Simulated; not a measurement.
# CaBeNCl: zone-centre modes

Level of theory: DFT PBE, scalar-relativistic, plane waves, PAW. Plane waves to 420 eV; Γ-centred k mesh 12×12×12; fixed occupations. No spin polarisation. Phonons by linear response, acoustic sum rule imposed.

Relaxed structure:
```yaml
crystal:
  lattice:
    - [1.61856, 0.93448, 6.60989]
    - [-1.61856, 0.93448, 6.60989]
    - [0.00000, -1.86896, 6.60989]
  atoms:
    - { symbol: Ca, position: [0.22975, 0.22975, 0.22975] }
    - { symbol: Be, position: [0.79509, 0.79509, 0.79509] }
    - { symbol: N, position: [0.48358, 0.48358, 0.48358] }
    - { symbol: Cl, position: [0.99158, 0.99158, 0.99158] }
```

The cell was built by swapping an element in a database structure (itself possibly hypothetical) and relaxing; it need not be the stable form of this composition.

Question: Is this structure stable against zone-centre distortions?

Answer: Yes, at Γ: no optical mode is imaginary. Strains and other wave vectors aren't tested by this run.

Question: List the optical modes at Γ without the LO field (i marks imaginary ones).

Answer:
```
frequency (meV) degeneracy IR intensity of the level ((D/Å)²/amu)
           19.2           2                                    2.74
           31.5           2                                    1.32
           32.5           1                                    3.27
           45.6           2                                   52.29
           49.7           1                                    5.71
           78.4           1                                    7.04
```

Run time: the PBE phonon run behind this needed 9.2 min of wall time on one thread (processor not recorded). The program was a development build.
